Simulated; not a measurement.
**A plane-wave run on ZrS2**

Input file of the program:

```yaml
crystal:
  lattice:
    - [4.750632, 0.0, 0.0]
    - [-2.375316, 4.114171, 0.0]
    - [0.0, 0.0, 3.105491]
  atoms:
    - { symbol: S, position: [0.3333, 0.6667, 0.45] }
    - { symbol: S, position: [0.6667, 0.3333, 0.55] }
    - { symbol: Zr, position: [0.0, 0.0, 0.0] }
  symmetry: { tolerance: 0.0003 }
kpoints:
  mp_grid: { grid: [8, 8, 11], shift: [0, 0, 0] }
  band_path:
    path:
      - [0.0, 0.0, 0.0]
      - [0.5, 1.8e-07, 0.0]
      - [0.33333333, 0.33333352, 0.0]
      - [0.0, 0.0, 0.0]
      - [0.0, 0.0, 0.5]
      - [0.5, 1.8e-07, 0.5]
      - [0.33333333, 0.33333352, 0.5]
      - [0.0, 0.0, 0.5]
      - [0.5, 1.8e-07, 0.5]
      - [0.5, 1.8e-07, 0.0]
      - [0.33333333, 0.33333352, 0.5]
    npoints: 6
magnetization:
  spin_polarized: false
scf:
  occupations: { method: fermi_dirac }
  lower_state_search: "off"
  max_iter: 200
hamiltonian:
  pseudopotentials: { kind: paw }
  xc: r2scan
basis:
  ecutwfc: 500
  fft_grid_basis: typed
output:
  forces: true
  stress: true
  eigenvalues: true
  bader: true
  populations: true
  elf: true
  write_potential: true
  volumetric_format: npy
  dos:
    e_range: [-12, 8]
    de: 0.05
    projected: { site_lists: { S: [S], Zr: [Zr] } }
checkpoint:
  read: saved_state
```

The saved state is an earlier solution for the same cell, perhaps on another mesh. 

Parts of the output:

```
Warning: the atoms were moved onto the symmetric positions of the space group found under crystal.symmetry.tolerance 3.0e-4 (fractional; no operation is sought that the atoms, as they stand in a round, miss by more than twice it, and no atom is moved by as much as it), and the run uses the moved positions.
Pseudopotentials: kind: paw
Pseudopotential: S, paw, valence charge 6, recommended cutoff 500 eV (meta_gga), S.paw
Pseudopotential: Zr, paw, valence charge 12, recommended cutoff 500 eV (meta_gga), Zr.paw
Functional definition: r2SCAN
  exchange = r2scan_x(k0 = k0, k1 = k1, a1 = a1)
  correlation = r2scan_c
Crystal: 3 atoms, lattice volume = 60.697 Å³
Basis set: ecut = 500 eV, 1577 PW (Γ), exchange–correlation on 144×144×96 points (64 copies of the dense FFT grid, shifted against one another)
Bands: 16, of which v1, the nominal top of the filled ones, is band 12 counted from 1 (11 counted from 0)
Symmetry: 12 space group operations
Space group: P-3m1 (ITA 164), of the structure as read, at distance tolerance 1.2e-3 Å
k-points: 85 of 704
Initial density: read from a saved state, or passed on in memory by an earlier SCF of this step, an earlier step, the calling program or the single point that the run made first
Functional: x = r2scan, c = r2scan; τ floored in thin density (d = 2e-4 eV/Å³)
SCF iter   1: F=-6007.6127 eV  Δρ=3.16e-3  dr2=1.13e-2  dr2_τ=1.36e-3
SCF iter   2: F=-6007.6024 eV  Δρ=3.67e-3  dr2=2.32e-2  dr2_τ=1.37e-3
SCF iter   3: F=-6007.6188 eV  Δρ=1.04e-3  dr2=5.82e-4  dr2_τ=5.93e-5
SCF iter   4: F=-6007.6190 eV  Δρ=2.62e-4  dr2=1.77e-5  dr2_τ=2.86e-6
SCF iter   5: F=-6007.6190 eV  Δρ=4.51e-5  dr2=1.34e-6  dr2_τ=4.14e-8
SCF iter   6: F=-6007.6190 eV  Δρ=7.77e-6  dr2=3.71e-8  dr2_τ=5.27e-9
Free energy (F): -6007.6190 eV
Harris-Foulkes:  -6007.6190 eV  (|F-HF|=8.95e-9)
Internal energy: -6007.5692 eV  (E = F + TS)
E sigma→0 (E₀):  -6007.5941 eV
Entropy (-TS):   -0.0498 eV (-16.612 meV/atom)
Fermi energy:    10.0128 eV
--- Per-component energies (eV) ---
  E_band       = -128.4514
  E_kinetic    = 535.2207
  E_local      = -860.8746  (includes V_loc(G=0)·N_el)
  E_nonlocal   = 136.7067
  E_hartree    = 262.1589
  E_xc         = -335.4269
  E_vxc        = -394.7204  (∫ρ·V_xc dr)
  E_paw        = -4189.1166  (= ΣΔE_a)
  E_vpaw       = -90.1890  (= ΣTr[D̂ρ^β])
  E_aug_tail   = 0.0000  (compensation charges beyond the density's cutoff)
  E_vtau       = 21.0880  (kinetic-family band-sum trace: ∫τ·v_τ [+ j·A + Jᵃ·Aᵃ] dr)
  E_ewald      = -1555.8531
  E_core_change = -0.3843  (= ΣΔE_core)
  E_smearing   = -0.0498  (= −TS)
--- Forces (eV/Å), atoms counted from 1 ---
  atom   1  S      0.0000     0.0000    -0.0772
  atom   2  S      0.0000     0.0000     0.0772
  atom   3  Zr     0.0000     0.0000     0.0000
--- Stress (GPa, compression-positive) ---
      -15.9023       0.0000       0.0000
        0.0000     -15.9023       0.0000
        0.0000       0.0000      -5.5093
  P = ⅓ Tr σ = -12.4380 GPa (-124.380 kbar)
--- Löwdin populations: 3 sites ---
  site symbol       q [e]
     0      S      6.3274
     1      S      6.3274
     2     Zr     11.1691
  spilling = 0.0073 (of n_electrons = 24.0000)
--- Bader charges: 3 sites ---
  site symbol  charge [e]  shift [e]
     0      S     -0.8385     0.0000
     1      S     -0.8385     0.0000
     2     Zr      1.6769     0.0000
```

Origin: a known structure type with other elements, at an estimated volume, so it need not be a known compound. Caveats: many states at the Fermi level without spin polarisation, so a magnetic state may lie lower.

The run behind this (3 atoms in its input) took 18 s of wall time on one thread (processor not recorded). The program was a development build.
